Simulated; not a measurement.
Energy, volume and coordination in Zn₂GeN₃

Computed with an electronic-structure code, DFT PBE, scalar-relativistic, plane waves, PAW. All cells share a 420 eV cutoff and Γ-centred k meshes spaced at most about 0.3 Å⁻¹ (about 0.25 or finer for metals, 2π included). No spin polarisation.

These are static total energies at zero pressure. Rows are sorted by volume; energies count from the lowest form computed. Coordination counts N atoms around Ge and Zn (those within 1.25 times the shortest such distance or 1.15 times the sum of covalent radii). The table shows 5 of 7 forms computed.

| row | form | source | atoms | coordination | V (Å³/atom) | gap on mesh (eV) | ΔE (meV/atom) |
| --- | --- | --- | --- | --- | --- | --- | --- |
| 1 | P-3m1 | invented | 6 | Zn 6, Ge 6 | 10.0 | 0 | 152 |
| 2 | Cmmm | invented | 6 | Zn 5, Ge 6 | 10.6 | 0 | ? |
| 3 | R-3m | invented | 6 | Zn 3, Ge 6 | 11.2 | 0 | 729 |
| 4 | Amm2 | invented | 6 | Zn 4, Ge 5 | 11.3 | 0 | 0 |
| 5 | Cmmm | invented | 6 | Zn 4, Ge 2 | 12.6 | 0 | 757 |

The cell of row 2:

```
CELL_PARAMETERS angstrom
2.16893 -4.78340 0.00000
2.16893 4.78340 0.00000
0.00000 0.00000 3.07193
ATOMIC_POSITIONS crystal
Zn 0.65206 0.34794 0.50000
Zn 0.34794 0.65206 0.50000
Ge 0.00000 0.00000 0.00000
N 0.50000 0.50000 0.00000
N 0.86305 0.13695 0.50000
N 0.13695 0.86305 0.50000
```

**Question.** How far above the lowest form does the open row lie?

**Answer.** 109 meV/atom, which puts it above row 4 and below row 1. Counting N atoms around Ge and Zn, row 2 has Zn 5, Ge 6 and the lowest form (row 4) has Zn 4, Ge 5. Shaken at random and relaxed again, this cell falls into a cell with space group Amm2 (No. 38), 109 meV/atom lower and the lowest form computed, so it is a saddle point or a shallow minimum.

An observed structure of this formula, if there is one, may be missing.

In Amm2, Cmmm at 10.6 Å³/atom, P-3m1, R-3m, Cmmm at 12.6 Å³/atom an odd number of electrons in the primitive cell allows no gap without spin; a larger cell or a magnetic state could open one. Cells without such a test can be saddle points. Some structure types and database cells were kept out of the candidates from the start, so a known form may be missing.
